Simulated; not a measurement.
This guess for Cd2SeS is about to be relaxed.

```
Cd Se S
1.0
     4.13329    0.00000    0.00000
     0.00000    4.13329    0.00000
     0.00000    0.00000    5.84535
Cd Se S
2 1 1
Direct
  0.00000 0.50000 0.25000
  0.50000 0.00000 0.75000
  0.50000 0.50000 0.50000
  0.00000 0.00000 0.00000
```

All numbers below come from an electronic-structure code, DFT PBE, scalar-relativistic, plane waves, PAW. Cutoff 420 eV, Gaussian smearing, Γ-centred meshes. Cell and atoms relax first on a coarse mesh and then on a converged one. In between, the cell is made exact in the group found at 0.06 Å. The steps can't lower the symmetry of their start. No spin polarisation.

A guess keeps its type if space group and coordination stay and the shape of the cell changes little (axis ratios within about 15 %, angles within 6°); the volume may change.

Task: Does this structure survive the relaxation?

Result: It keeps its type. The symmetry stays P-4m2 (No. 115). The volume per atom grows by 11.4 %, from 25.0 to 27.8 Å³. The shortest distance goes from 2.53 Å (Cd–S and Cd–Se) to 2.58 Å (Cd–S). The ratio c/a of the conventional cell changes by a factor of 1.00. Counting neighbours within 15 % of an atom's shortest distance, the start has Cd 4, S 4, Se 4 and the end Cd 4, S 4, Se 4.

The last run used a 6×6×6 mesh for its 4-atom cell and Gaussian smearing of 0.02 eV. A structure relaxed within its symmetry needn't be a true minimum.

Wall-clock times with 4 atoms in the input, where recorded: PBE single point, 2.6 s; PBE cell relaxation (2 runs), 12 to 26 s each. They ran on one thread of Intel Xeon 6975P-C (Granite Rapids). The times give a sense of scale, and aren't a controlled comparison. The hosts were shared, so the times are rough. The program was a development build.
